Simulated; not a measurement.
## Relaxation: LiYbBe2

input.yaml:

```yaml
crystal:
  lattice:
    - [0.0, 5.7682519, 0.0]
    - [-1.665152, 0.96137802, 5.68404137]
    - [1.665152, 0.96137802, 5.68404137]
  atoms:
    - { symbol: Li, position: [0.0, 0.0, 0.0] }
    - { symbol: Li, position: [0.5, 0.5, 0.5] }
    - { symbol: Yb, position: [0.25, 0.25, 0.25] }
    - { symbol: Yb, position: [0.75, 0.75, 0.75] }
    - { symbol: Be, position: [0.37881, 0.86357, 0.86357] }
    - { symbol: Be, position: [0.87881, 0.36357, 0.36357] }
    - { symbol: Be, position: [0.12119, 0.63643, 0.63643] }
    - { symbol: Be, position: [0.62119, 0.13643, 0.13643] }
kpoints:
  mp_grid: { grid: [3, 6, 6], shift: [0, 0, 0] }
magnetization:
  spin_polarized: true
scf:
  occupations: { method: fermi_dirac }
  lower_state_search: "off"
hamiltonian:
  pseudopotentials: { kind: paw }
  xc: pbe
  hubbard:
    projectors: all-electron-ortho-atomic
    sites: [{ species: Yb, l: f, u_eff: 4.97 }]
basis:
  ecutwfc: 420
  fft_grid_basis: typed
relax:
  max_steps: 80
  cell: { p_target: 0.0 }
  f_tol: 0.03
output:
  forces: true
  stress: true
  eigenvalues: true
  bader: true
  populations: true
  elf: true
  write_potential: true
  volumetric_format: npy
  dos:
    e_range: [-12, 8]
    de: 0.05
    projected: { site_lists: { Be: [Be], Li: [Li], Yb: [Yb] } }
checkpoint:
  read: saved_state
```

Run with:

```bash
dft run input.yaml --threads 2 --pin off --max-ram 4096MiB --backend cpu --events-out ev --progress --plain --runs-dir out
```

Origin of the cell: a known structure type with other elements, at an estimated volume, so it need not be a known compound.

The smearing width isn't typed, so it takes its default of 0.1 eV.

The saved state is a converged single point of the same cell.

Steps («new basis» is an SCF on plane waves selected anew at the same cell):

| step | ΔF (meV/atom) | max force component (eV/Å) | P (GPa) | volume (Å³) | SCF iterations | step was |
| --- | --- | --- | --- | --- | --- | --- |
| 1 | 0.0 | 3.100 | 27.38 | 109.19 | 11 | accepted |
| 2 | -457.1 | 1.891 | 11.68 | 125.99 | 11 | accepted |
| 3 | -666.5 | 1.043 | 4.41 | 135.17 | 12 | accepted |
| 4 | -753.5 | 0.502 | 1.81 | 137.56 | 10 | accepted |
| 5 | -836.4 | 0.526 | 0.85 | 138.96 | 10 | accepted |
| 6 | -940.7 | 0.635 | 0.17 | 140.22 | 10 | accepted |
| 7 | -1039.6 | 0.662 | 0.13 | 139.97 | 10 | accepted |
| 8 | -1112.9 | 0.324 | 0.55 | 138.48 | 10 | accepted |
| 9 | -1122.4 | 0.051 | -0.56 | 142.15 | 7 | accepted |
| 10 | -1123.6 | 0.041 | -0.08 | 140.77 | 7 | accepted |
| 11 | -1123.7 | 0.007 | 0.00 | 140.49 | 6 | accepted |
| 12 | -1123.7 | 0.009 | -0.01 | 140.56 | 6 | accepted |
| 13 | -1131.4 | 0.010 | 0.66 | 140.56 | 9 | new basis |
| 14 | -1132.2 | 0.015 | 0.15 | 142.17 | 9 | accepted |
| 15 | -1132.2 | 0.013 | 0.02 | 142.68 | 6 | accepted |
| 16 | -1132.3 | 0.001 | 0.00 | 142.77 | 6 | accepted |
| 17 | -1132.3 | 0.000 | 0.00 | 142.77 | 6 | new basis |

Step 1, with forces in eV/Å:

```xyz
8
Lattice="0.000 5.768 0.000 -1.665 0.961 5.684 1.665 0.961 5.684" Properties=species:S:1:pos:R:3:forces:R:3 pbc="T T T" step=1
Li    0.000    0.000    0.000    0.000    0.000    0.000
Li    0.000    3.846    5.684    0.000    0.000    0.000
Yb    0.000    1.923    2.842    0.000    0.000    0.000
Yb    0.000    5.768    8.526    0.000    0.000    0.000
Be    0.000    3.846    9.817    0.000    0.001    3.100
Be    0.000    5.768    4.133    0.000    0.001    3.100
Be    0.000    1.923    7.235    0.000   -0.001   -3.100
Be    0.000    3.846    1.551    0.000   -0.001   -3.100
```

Step 2, with forces in eV/Å:

```xyz
8
Lattice="0.000 6.047 -0.001 -1.747 1.007 5.962 1.747 1.007 5.962" Properties=species:S:1:pos:R:3:forces:R:3 pbc="T T T" step=2
Li    0.000    0.000    0.000    0.000    0.000    0.000
Li    0.000    4.030    5.962    0.000    0.000    0.000
Yb    0.000    2.015    2.981    0.000    0.000    0.000
Yb    0.000    6.045    8.943    0.000    0.000    0.000
Be    0.000    4.029   10.472    0.000   -0.006    1.891
Be    0.000    6.046    4.509    0.000   -0.006    1.891
Be    0.000    2.014    7.414    0.000    0.006   -1.891
Be    0.000    4.031    1.452    0.000    0.006   -1.891
```

Step 3, with forces in eV/Å:

```xyz
8
Lattice="0.000 6.154 -0.003 -1.779 1.022 6.173 1.779 1.022 6.173" Properties=species:S:1:pos:R:3:forces:R:3 pbc="T T T" step=3
Li    0.000    0.000    0.000    0.000    0.000    0.000
Li    0.000    4.099    6.171    0.000    0.000    0.000
Yb    0.000    2.050    3.085    0.000    0.000    0.000
Yb    0.000    6.149    9.256    0.000    0.000    0.000
Be    0.000    4.096   11.052    0.000    0.006    1.043
Be    0.000    6.150    4.878    0.000    0.006    1.043
Be    0.000    2.048    7.464    0.000   -0.006   -1.043
Be    0.000    4.103    1.290    0.000   -0.006   -1.043
```

Step 4, with forces in eV/Å:

```xyz
8
Lattice="0.000 6.221 -0.002 -1.783 1.035 6.199 1.783 1.035 6.199" Properties=species:S:1:pos:R:3:forces:R:3 pbc="T T T" step=4
Li    0.000    0.000    0.000    0.000    0.000    0.000
Li    0.000    4.146    6.199    0.000    0.000    0.000
Yb    0.000    2.073    3.099    0.000    0.000    0.000
Yb    0.000    6.219    9.298    0.000    0.000    0.000
Be    0.000    4.150   11.313    0.000   -0.012    0.502
Be    0.000    6.225    5.113    0.000   -0.012    0.502
Be    0.000    2.067    7.284    0.000    0.012   -0.502
Be    0.000    4.142    1.084    0.000    0.012   -0.502
```

Step 5, with forces in eV/Å:

```xyz
8
Lattice="0.000 6.453 0.016 -1.819 1.091 5.923 1.819 1.091 5.923" Properties=species:S:1:pos:R:3:forces:R:3 pbc="T T T" step=5
Li    0.000    0.000    0.000    0.000    0.000    0.000
Li    0.000    4.317    5.931    0.000    0.000    0.000
Yb    0.000    2.159    2.966    0.000    0.000    0.000
Yb    0.000    6.476    8.897    0.000    0.000    0.000
Be    0.000    4.334   10.998    0.000   -0.076    0.526
Be    0.000    6.469    5.083    0.000   -0.076    0.526
Be    0.000    2.166    6.779    0.000    0.076   -0.526
Be    0.000    4.301    0.864    0.000    0.076   -0.526
```

Step 6, with forces in eV/Å:

```xyz
8
Lattice="0.000 6.667 0.034 -1.864 1.145 5.647 1.864 1.145 5.647" Properties=species:S:1:pos:R:3:forces:R:3 pbc="T T T" step=6
Li    0.000    0.000    0.000    0.000    0.000    0.000
Li    0.000    4.478    5.664    0.000    0.000    0.000
Yb    0.000    2.239    2.832    0.000    0.000    0.000
Yb    0.000    6.717    8.495    0.000    0.000    0.000
Be    0.000    4.499   10.652    0.000   -0.112    0.635
Be    0.000    6.688    5.023    0.000   -0.112    0.635
Be    0.000    2.268    6.304    0.000    0.112   -0.635
Be    0.000    4.457    0.675    0.000    0.112   -0.635
```

Step 7, with forces in eV/Å:

```xyz
8
Lattice="0.000 6.823 0.044 -1.912 1.181 5.372 1.912 1.181 5.372" Properties=species:S:1:pos:R:3:forces:R:3 pbc="T T T" step=7
Li    0.000    0.000    0.000    0.000    0.000    0.000
Li    0.000    4.592    5.394    0.000    0.000    0.000
Yb    0.000    2.296    2.697    0.000    0.000    0.000
Yb    0.000    6.888    8.091    0.000    0.000    0.000
Be    0.000    4.610   10.267    0.000    0.048    0.662
Be    0.000    6.840    4.917    0.000    0.048    0.662
Be    0.000    2.344    5.870    0.000   -0.048   -0.662
Be    0.000    4.575    0.521    0.000   -0.048   -0.662
```

Step 8, with forces in eV/Å:

```xyz
8
Lattice="0.000 6.922 0.035 -1.966 1.189 5.093 1.966 1.189 5.093" Properties=species:S:1:pos:R:3:forces:R:3 pbc="T T T" step=8
Li    0.000    0.000    0.000    0.000    0.000    0.000
Li    0.000    4.649    5.111    0.000    0.000    0.000
Yb    0.000    2.325    2.556    0.000    0.000    0.000
Yb    0.000    6.974    7.667    0.000    0.000    0.000
Be    0.000    4.672    9.859    0.000    0.087    0.324
Be    0.000    6.944    4.783    0.000    0.087    0.324
Be    0.000    2.355    5.439    0.000   -0.087   -0.324
Be    0.000    4.627    0.363    0.000   -0.087   -0.324
```

Step 9, with forces in eV/Å:

```xyz
8
Lattice="0.000 6.897 -0.077 -2.045 1.074 5.026 2.045 1.074 5.026" Properties=species:S:1:pos:R:3:forces:R:3 pbc="T T T" step=9
Li    0.000    0.000    0.000    0.000    0.000    0.000
Li    0.000    4.522    4.988    0.000    0.000    0.000
Yb    0.000    2.261    2.494    0.000    0.000    0.000
Yb    0.000    6.784    7.482    0.000    0.000    0.000
Be    0.000    4.456    9.756    0.000    0.051   -0.033
Be    0.000    6.830    4.692    0.000    0.051   -0.033
Be    0.000    2.214    5.284    0.000   -0.051    0.033
Be    0.000    4.589    0.219    0.000   -0.051    0.033
```

Step 10, with forces in eV/Å:

```xyz
8
Lattice="0.000 6.912 -0.005 -2.020 1.147 5.039 2.020 1.147 5.039" Properties=species:S:1:pos:R:3:forces:R:3 pbc="T T T" step=10
Li    0.000    0.000    0.000    0.000    0.000    0.000
Li    0.000    4.603    5.037    0.000    0.000    0.000
Yb    0.000    2.302    2.518    0.000    0.000    0.000
Yb    0.000    6.905    7.555    0.000    0.000    0.000
Be    0.000    4.604    9.801    0.000    0.041    0.005
Be    0.000    6.913    4.759    0.000    0.041    0.005
Be    0.000    2.294    5.314    0.000   -0.041   -0.005
Be    0.000    4.603    0.273    0.000   -0.041   -0.005
```

Step 13, with forces in eV/Å:

```xyz
8
Lattice="0.000 6.911 -0.016 -2.020 1.136 5.033 2.020 1.136 5.033" Properties=species:S:1:pos:R:3:forces:R:3 pbc="T T T" step=13
Li    0.000    0.000    0.000    0.000    0.000    0.000
Li    0.000    4.592    5.025    0.000    0.000    0.000
Yb    0.000    2.296    2.512    0.000    0.000    0.000
Yb    0.000    6.888    7.537    0.000    0.000    0.000
Be    0.000    4.587    9.785    0.000    0.010   -0.005
Be    0.000    6.907    4.744    0.000    0.010   -0.005
Be    0.000    2.277    5.305    0.000   -0.010    0.005
Be    0.000    4.597    0.265    0.000   -0.010    0.005
```

Step 14, with forces in eV/Å:

```xyz
8
Lattice="0.000 6.954 -0.017 -2.037 1.142 5.016 2.037 1.142 5.016" Properties=species:S:1:pos:R:3:forces:R:3 pbc="T T T" step=14
Li    0.000    0.000    0.000    0.000    0.000    0.000
Li    0.000    4.619    5.008    0.000    0.000    0.000
Yb    0.000    2.309    2.504    0.000    0.000    0.000
Yb    0.000    6.928    7.512    0.000    0.000    0.000
Be    0.000    4.619    9.745    0.000   -0.012    0.015
Be    0.000    6.954    4.720    0.000   -0.012    0.015
Be    0.000    2.284    5.295    0.000    0.012   -0.015
Be    0.000    4.619    0.270    0.000    0.012   -0.015
```

Step 17, with forces in eV/Å:

```xyz
8
Lattice="0.000 6.971 -0.026 -2.038 1.136 5.020 2.038 1.136 5.020" Properties=species:S:1:pos:R:3:forces:R:3 pbc="T T T" step=17
Li    0.000    0.000    0.000    0.000    0.000    0.000
Li    0.000    4.622    5.008    0.000    0.000    0.000
Yb    0.000    2.311    2.504    0.000    0.000    0.000
Yb    0.000    6.933    7.511    0.000    0.000    0.000
Be    0.000    4.611    9.755    0.000    0.000    0.000
Be    0.000    6.960    4.721    0.000    0.000    0.000
Be    0.000    2.283    5.294    0.000    0.000    0.000
Be    0.000    4.632    0.261    0.000    0.000    0.000
```

```
Free energy lowered by  : 1132.3 meV/atom
Volume change           : 30.75 %
Final pressure          : 0.00 GPa
Relaxation steps listed : 17
```

Caveats: no dispersion correction, so spacings can come out too large where layers or molecules are weakly bound; no spin-orbit coupling, though heavy elements are present; spin is on but no moment was typed; the k mesh is coarse if the cell is a metal; the relaxation held the start's symmetry, so the end may be a saddle point.

It ran for 5.1 min on 2 threads of Arm Neoverse N1, on a shared host, peak memory 0.78 GiB, from a saved density.
